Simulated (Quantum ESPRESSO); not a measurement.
# Si3S (P-6m2) in Quantum ESPRESSO: reference runs

Reference runs on Si3S: the cell as given.

Program: Quantum ESPRESSO 7.5. These are calculated values, not measurements. Logs are shortened: lines on timing, memory, paths and dates and some standing lists are left out, and cuts for length are marked.

## (1) The structure

It takes space group P-6m2 (No. 187, hexagonal). Conventional cell: a = 2.945 Å, b = 2.945 Å, c = 7.459 Å, α = 90.00°, β = 90.00°, γ = 120.00°. Si (site symmetry 3m) is surrounded by 3 S at 2.26 Å. Si (site symmetry -6m2) is surrounded by 12 Si at 2.82 to 2.94 Å. S (site symmetry -6m2) is surrounded by 6 Si at 2.26 Å.

The cell was built by a generator and needn't be a form met in nature.

## (2) Single point, PBE

The input, pw.in:

```
&CONTROL
  calculation = 'scf'
  prefix = 'pwscf'
  outdir = './tmp'
  pseudo_dir = './pseudo'
  tprnfor = .true.
  tstress = .true.
  disk_io = 'low'
/
&SYSTEM
  ibrav = 0
  nat = 4
  ntyp = 2
  ecutwfc = 55
  ecutrho = 440
  nbnd = 15
  occupations = 'smearing'
  smearing = 'fd'
  degauss = 0.00367493
/
&ELECTRONS
  conv_thr = 8d-10
  electron_maxstep = 120
  mixing_beta = 0.5
/
ATOMIC_SPECIES
Si    28.0850 Si.pbe-n-rrkjus_psl.1.0.0.UPF
S     32.0600 s_pbe_v1.4.uspp.F.UPF
CELL_PARAMETERS angstrom
   2.9448543300    0.0000000000    0.0000000000
  -1.4724271700    2.5503186600    0.0000000000
   0.0000000000    0.0000000000    7.4585561500
ATOMIC_POSITIONS crystal
Si     0.0000000000    0.0000000000    0.6988802600
Si     0.0000000000    0.0000000000    0.3011197400
Si     0.3333333300    0.6666666700    0.0000000000
S      0.3333333300    0.6666666700    0.5000000000
K_POINTS automatic
10 10 4 0 0 0
```

The input, pp_density.in:

```
&INPUTPP
  prefix = 'pwscf'
  outdir = './tmp'
  filplot = 'density.dat'
  plot_num = 0
/
&PLOT
  nfile = 1
  filepp(1) = 'density.dat'
  iflag = 3
  output_format = 6
  fileout = 'density.cube'
/
```

The input, pp_potential.in:

```
&INPUTPP
  prefix = 'pwscf'
  outdir = './tmp'
  filplot = 'potential.dat'
  plot_num = 11
/
&PLOT
  nfile = 1
  filepp(1) = 'potential.dat'
  iflag = 3
  output_format = 6
  fileout = 'potential.cube'
/
```

Potentials or basis: SSSP 1.3 efficiency PBE.

Launch:

```console
$ OMP_NUM_THREADS=1 pw.x -in pw.in > pw.out
$ OMP_NUM_THREADS=1 pp.x -in pp_density.in > pp_density.out
$ OMP_NUM_THREADS=1 pp.x -in pp_potential.in > pp_potential.out
```

pw.out:

```text
This program is part of the open-source Quantum ESPRESSO suite
     for quantum simulation of materials; please cite
         "P. Giannozzi et al., J. Phys.:Condens. Matter 21 395502 (2009);
         "P. Giannozzi et al., J. Phys.:Condens. Matter 29 465901 (2017);
         "P. Giannozzi et al., J. Chem. Phys. 152 154105 (2020);
     in publications or presentations arising from this work. More details at

     Message from routine setup:
     using ibrav=0 with symmetry is DISCOURAGED, use correct ibrav instead

     G-vector sticks info
     --------------------
     sticks:   dense  smooth     PW     G-vecs:    dense   smooth      PW
     Sum         931     475    139                58793    20833    3463

     Using Slab Decomposition

     bravais-lattice index     =            0
     lattice parameter (alat)  =       5.5650  a.u.
     unit-cell volume          =     378.0155 (a.u.)^3
     number of atoms/cell      =            4
     number of atomic types    =            2
     number of electrons       =        18.00
     number of Kohn-Sham states=           15
     kinetic-energy cutoff     =      55.0000  Ry
     charge density cutoff     =     440.0000  Ry
     scf convergence threshold =      8.0E-10
     mixing beta               =       0.5000
     number of iterations used =            8  plain     mixing
     Exchange-correlation=  SLA  PW   PBX  PBC
                           (   1   4   3   4   0   0   0)

     celldm(1)=   5.564968  celldm(2)=   0.000000  celldm(3)=   0.000000
     celldm(4)=   0.000000  celldm(5)=   0.000000  celldm(6)=   0.000000

     crystal axes: (cart. coord. in units of alat)
               a(1) = (   1.000000   0.000000   0.000000 )
               a(2) = (  -0.500000   0.866025   0.000000 )
               a(3) = (   0.000000   0.000000   2.532742 )

     reciprocal axes: (cart. coord. in units 2 pi/alat)
               b(1) = (  1.000000  0.577350 -0.000000 )
               b(2) = (  0.000000  1.154701  0.000000 )
               b(3) = (  0.000000 -0.000000  0.394829 )

     PseudoPot. # 1 for Si read from file:
     Si.pbe-n-rrkjus_psl.1.0.0.UPF
     Pseudo is Ultrasoft + core correction, Zval =  4.0
     Generated using "atomic" code by A. Dal Corso  v.5.1
     Using radial grid of 1141 points,  6 beta functions with:
                l(1) =   0
                l(2) =   0
                l(3) =   1
                l(4) =   1
                l(5) =   2
                l(6) =   2
     Q(r) pseudized with 0 coefficients

     PseudoPot. # 2 for S  read from file:
     s_pbe_v1.4.uspp.F.UPF
     Pseudo is Ultrasoft + core correction, Zval =  6.0
     Generated by new atomic code, or converted to UPF format
     Using radial grid of  907 points,  6 beta functions with:
                l(1) =   0
                l(2) =   0
                l(3) =   1
                l(4) =   1
                l(5) =   2
                l(6) =   2
     Q(r) pseudized with  8 coefficients,  rinner =    1.300   1.300   1.300
                                                       1.300   1.300

     atomic species   valence    mass     pseudopotential
     Si                4.00    28.08500     Si( 1.00)
     S                 6.00    32.06000     S ( 1.00)

     12 Sym. Ops. (no inversion) found

   Cartesian axes

     site n.     atom                  positions (alat units)
         1        Si     tau(   1) = (   0.0000000   0.0000000   1.7700834  )
         2        Si     tau(   2) = (   0.0000000   0.0000000   0.7626586  )
         3        Si     tau(   3) = (  -0.0000000   0.5773503   0.0000000  )
         4        S      tau(   4) = (  -0.0000000   0.5773503   1.2663710  )

     number of k points=    42  Fermi-Dirac smearing, width (Ry)=  0.0037
                       cart. coord. in units 2pi/alat
        k(    1) = (   0.0000000   0.0000000   0.0000000), wk =   0.0050000
        k(    2) = (   0.0000000   0.0000000   0.0987073), wk =   0.0100000
        k(    3) = (   0.0000000   0.0000000  -0.1974145), wk =   0.0050000
        k(    4) = (   0.0000000   0.1154701   0.0000000), wk =   0.0300000
        k(    5) = (   0.0000000   0.1154701   0.0987073), wk =   0.0600000
        k(    6) = (   0.0000000   0.1154701  -0.1974145), wk =   0.0300000
[... 34 lines left out ...]
        k(   41) = (   0.3000000   0.5196152   0.0987073), wk =   0.0600000
        k(   42) = (   0.3000000   0.5196152  -0.1974145), wk =   0.0300000

     Dense  grid:    58793 G-vectors     FFT dimensions: (  40,  40,  96)

     Smooth grid:    20833 G-vectors     FFT dimensions: (  27,  27,  72)

     Initial potential from superposition of free atoms

     starting charge      17.9983, renormalised to      18.0000
     Starting wfcs are   16 randomized atomic wfcs

     Self-consistent Calculation

     iteration #  1     ecut=    55.00 Ry     beta= 0.50
     Davidson diagonalization with overlap
     ethr =  1.00E-02,  avg # of iterations =  5.0

     Threshold (ethr) on eigenvalues was too large:
     Diagonalizing with lowered threshold

     Davidson diagonalization with overlap
     ethr =  2.77E-04,  avg # of iterations =  5.5

     total energy              =     -58.11853034 Ry
     estimated scf accuracy    <       0.04713858 Ry

     iteration #  2     ecut=    55.00 Ry     beta= 0.50
     Davidson diagonalization with overlap
     ethr =  2.62E-04,  avg # of iterations =  3.7

     total energy              =     -58.10838114 Ry
     estimated scf accuracy    <       0.18269102 Ry

     iteration #  3     ecut=    55.00 Ry     beta= 0.50
     Davidson diagonalization with overlap
     ethr =  2.62E-04,  avg # of iterations =  2.4

     total energy              =     -58.13245199 Ry
     estimated scf accuracy    <       0.00559075 Ry

     iteration #  4     ecut=    55.00 Ry     beta= 0.50
     Davidson diagonalization with overlap
     ethr =  3.11E-05,  avg # of iterations =  2.7

     total energy              =     -58.13288299 Ry
     estimated scf accuracy    <       0.00019259 Ry

     iteration #  5     ecut=    55.00 Ry     beta= 0.50
     Davidson diagonalization with overlap
     ethr =  1.07E-06,  avg # of iterations =  6.4
[... 15 lines left out ...]
     total energy              =     -58.13295687 Ry
     estimated scf accuracy    <       0.00000015 Ry

     iteration #  8     ecut=    55.00 Ry     beta= 0.50
     Davidson diagonalization with overlap
     ethr =  8.47E-10,  avg # of iterations =  1.1

     total energy              =     -58.13295688 Ry
     estimated scf accuracy    <       0.00000001 Ry

     iteration #  9     ecut=    55.00 Ry     beta= 0.50
     Davidson diagonalization with overlap
     ethr =  7.38E-11,  avg # of iterations =  3.4

     total energy              =     -58.13295689 Ry
     estimated scf accuracy    <          8.2E-09 Ry

     iteration # 10     ecut=    55.00 Ry     beta= 0.50
     Davidson diagonalization with overlap
     ethr =  4.53E-11,  avg # of iterations =  1.1

     End of self-consistent calculation

          k = 0.0000 0.0000 0.0000 (  2613 PWs)   bands (ev):

    -8.0997  -1.6336  -0.3439   5.6155   6.5268   8.8910   8.8910  14.7966
    15.5109  15.5109  16.2445  17.0066  17.0066  18.5136  18.5152

          k = 0.0000 0.0000 0.0987 (  2637 PWs)   bands (ev):

    -8.0967  -1.9197   0.3285   3.8926   8.5370   8.8913   8.8913  14.2295
    14.8976  15.5239  15.5239  16.8520  16.8520  18.8788  18.8788

          k = 0.0000 0.0000-0.1974 (  2650 PWs)   bands (ev):

    -8.0937  -2.1081   1.2600   2.5752   8.8917   8.8917  10.5292  12.1719
    14.8526  15.5376  15.5376  16.7308  16.7308  19.1910  19.1911

          k = 0.0000 0.1155 0.0000 (  2619 PWs)   bands (ev):

    -7.9058  -1.4253  -0.1271   5.8002   6.6625   7.6439   8.5289  14.4933
    14.6760  16.0683  16.0873  16.2643  16.8108  16.8565  17.8282

          k = 0.0000 0.1155 0.0987 (  2629 PWs)   bands (ev):

    -7.9028  -1.7080   0.5405   4.0888   7.5431   8.5295   8.7498  14.0586
    14.5450  15.2454  16.0191  16.1936  16.3219  17.0954  18.2427

          k = 0.0000 0.1155-0.1974 (  2638 PWs)   bands (ev):

    -7.8999  -1.8950   1.4673   2.7789   7.5630   8.5301  10.6408  12.3930
    14.5484  14.7767  15.9288  16.1765  16.3810  17.5646  18.7590
[... 26 lines left out ...]
          k = 0.0000 0.3464-0.1974 (  2614 PWs)   bands (ev):

    -6.4216  -0.2236   2.4024   3.0797   4.6060   7.0787   8.3904  11.3641
    11.9398  13.0028  13.2678  13.8342  14.2095  16.5254  16.8359

          k = 0.0000 0.4619 0.0000 (  2590 PWs)   bands (ev):

    -5.3325   0.3186   1.5019   3.1339   6.1550   6.6083   7.5359   9.0057
     9.8296  11.7918  13.4837  13.6678  14.1893  14.8288  16.2471

          k = 0.0000 0.4619 0.0987 (  2594 PWs)   bands (ev):

    -5.3307   0.3275   1.2972   3.6540   5.9380   6.6095   7.2461   8.3334
    11.1020  11.6803  12.6006  13.4268  15.4214  15.4574  16.3224

          k = 0.0000 0.4619-0.1974 (  2590 PWs)   bands (ev):

    -5.3289   0.3376   1.1426   4.3057   5.9730   6.0606   6.6106   9.1957
    10.1493  11.9509  13.2670  13.6558  15.3839  16.0445  16.2872

          k = 0.0000-0.5774 0.0000 (  2602 PWs)   bands (ev):

    -4.6803  -0.6689   2.4469   4.5191   4.9693   5.7496   6.4463   9.7127
    10.7939  11.9114  12.3206  12.5489  13.4795  14.6418  16.0612

          k = 0.0000-0.5774 0.0987 (  2592 PWs)   bands (ev):

    -4.6791  -0.6628   2.3131   4.4743   5.0513   6.4475   6.5606   8.4379
    10.0208  11.5405  13.1238  13.2368  14.5569  15.2374  15.8878

          k = 0.0000-0.5774-0.1974 (  2588 PWs)   bands (ev):

    -4.6779  -0.6566   2.2028   4.2657   5.6624   6.4486   7.2817   7.8539
     8.5446  11.6449  13.0762  14.1707  16.1017  16.1518  16.3575

          k = 0.1000 0.1732 0.0000 (  2607 PWs)   bands (ev):

    -7.5226  -1.0115   0.3039   5.8099   6.1596   7.2731   7.6773  12.9301
    14.1780  14.5067  14.6817  15.7790  16.1414  17.3608  18.6531

          k = 0.1000 0.1732 0.0987 (  2620 PWs)   bands (ev):

    -7.5198  -1.2872   0.9615   4.4499   5.9621   7.6564   9.0869  12.7705
    14.1659  14.4189  14.9096  15.3258  16.1662  16.5117  18.0097

          k = 0.1000 0.1732-0.1974 (  2606 PWs)   bands (ev):

    -7.5170  -1.4711   1.8790   3.1695   5.9583   7.6594  10.7188  12.7886
    13.2082  14.0800  14.4767  15.8368  16.0019  17.1577  17.1865

          k = 0.1000 0.2887 0.0000 (  2605 PWs)   bands (ev):

    -6.7797  -0.1973   1.1467   3.6590   6.5172   6.8045   8.0926  10.5622
    11.7385  13.0148  13.6267  14.5059  17.0607  17.5510  17.8344

          k = 0.1000 0.2887 0.0987 (  2612 PWs)   bands (ev):

    -6.7772  -0.4575   1.7767   3.6212   5.3769   6.5391   9.3457  10.7877
    12.2874  12.7842  13.7688  14.8533  15.7281  16.1192  17.4545

          k = 0.1000 0.2887-0.1974 (  2610 PWs)   bands (ev):
[... 74 lines left out ...]
          k = 0.2000 0.5774-0.1974 (  2588 PWs)   bands (ev):

    -4.2928  -0.2166   2.7137   3.4228   4.7975   6.2015   7.9686   8.3908
     8.8633   9.1307  11.9502  12.9335  15.8579  15.9018  16.9194

          k = 0.3000 0.5196 0.0000 (  2608 PWs)   bands (ev):

    -4.1326   0.1254   2.3895   3.1157   5.3461   6.0071   7.1980   7.9706
     8.6043  10.8218  12.1737  12.8316  13.9897  14.4473  16.1756

          k = 0.3000 0.5196 0.0987 (  2600 PWs)   bands (ev):

    -4.1316   0.1308   2.3955   3.0050   5.3752   6.1391   7.5032   7.8172
     9.4452   9.5151  11.2369  12.8177  14.1374  15.7426  17.7735

          k = 0.3000 0.5196-0.1974 (  2598 PWs)   bands (ev):

    -4.1306   0.1363   2.4016   2.9095   5.2745   6.6411   7.3257   8.1558
     9.1045   9.8475  10.5411  11.5521  16.1377  16.8874  17.5749

     the Fermi energy is    11.6434 ev

!    total energy              =     -58.13295689 Ry
     estimated scf accuracy    <          5.9E-11 Ry
     smearing contrib. (-TS)   =      -0.00081075 Ry
     internal energy E=F+TS    =     -58.13214614 Ry

     The total energy is F=E-TS. E is the sum of the following terms:
     one-electron contribution =       8.85417394 Ry
     hartree contribution      =       6.85575640 Ry
     xc contribution           =     -27.28536462 Ry
     ewald contribution        =     -46.55671186 Ry

     convergence has been achieved in  10 iterations

     Forces acting on atoms (cartesian axes, Ry/au):

     atom    1 type  1   force =     0.00000000    0.00000000    0.16472900
     atom    2 type  1   force =     0.00000000    0.00000000   -0.16472900
     atom    3 type  1   force =     0.00000000    0.00000000    0.00000000
     atom    4 type  2   force =     0.00000000    0.00000000    0.00000000

     Total force =     0.232962     Total SCF correction =     0.000015

     Computing stress (Cartesian axis) and pressure

          total   stress  (Ry/bohr**3)                   (kbar)     P=      189.03
   0.00095362   0.00000000   0.00000000          140.28        0.00        0.00
   0.00000000   0.00095362  -0.00000000            0.00      140.28       -0.00
   0.00000000   0.00000000   0.00194774            0.00        0.00      286.52

=------------------------------------------------------------------------------=
   JOB DONE.
=------------------------------------------------------------------------------=
```

Run time: 23 s. Hardware: 1 thread of AMD EPYC 9R45 (Zen 5), shared host; peak memory 0.27 GiB.

What came out:

| Item | Value |
| --- | --- |
| Free energy | -790.9392 eV |
| Pressure | 18.9 GPa |
| Largest force | 4.235 eV/Å |
| Band gap on the k mesh | none (metal or under the smearing width) |

Forces in eV/Å, atoms in the order of the input:
```
Si   0.000  0.000  4.235
Si   0.000  0.000 -4.235
Si   0.000  0.000  0.000
S    0.000  0.000  0.000
```

Caveat: so large a pressure means that the cell lies far from this level's equilibrium, or that cutoff or potentials fall short; forces of over 1 eV/Å show positions far from the minimum, so gaps and moduli don't describe the material at rest.
